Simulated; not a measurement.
Two states of MnAs

```
CELL_PARAMETERS angstrom
2.59086 2.59086 0.00000
-2.59086 2.59086 0.00000
0.00000 0.00000 5.18171
ATOMIC_POSITIONS crystal
Mn 0.00000 0.00000 0.00000
Mn 0.50000 0.50000 0.50000
As 0.00000 0.00000 0.50000
As 0.50000 0.50000 0.00000
```

Level: PBE, with U_eff = 5.19 eV on Mn d (all-electron-ortho-atomic projectors); 420 eV; 7×7×5 Γ-centred mesh; fermi-dirac occupations (width 0.1 eV); the program, fixed geometry.

State A: Mn1 up, Mn2 down (collinear spin). State B: Mn1 up, Mn2 up (collinear spin).

Which state is lower, and how do they differ?

State B is lower by 39.8 meV an atom at zero smearing; in free energy at this smearing B lies -38.6 meV an atom from A.

```csv
state,free energy (meV/atom),largest moment in a small sphere (μB),net moment (μB/cell),gap on mesh (eV),pressure (GPa),largest force (eV/Å)
A,38.6,4.20,0.00,metal,13.0,0.00
B,0.0,4.22,8.14,metal,12.7,0.00
```

Origin: a known structure type with other elements, at an estimated volume, so it need not be a known compound. Caveats: atoms or cell far from equilibrium.

Timing: of two timed runs behind this (inputs of 4 atoms), the shorter took 38 s of wall time and the longer 44 s, on one thread (processor not recorded). The program was a development build.
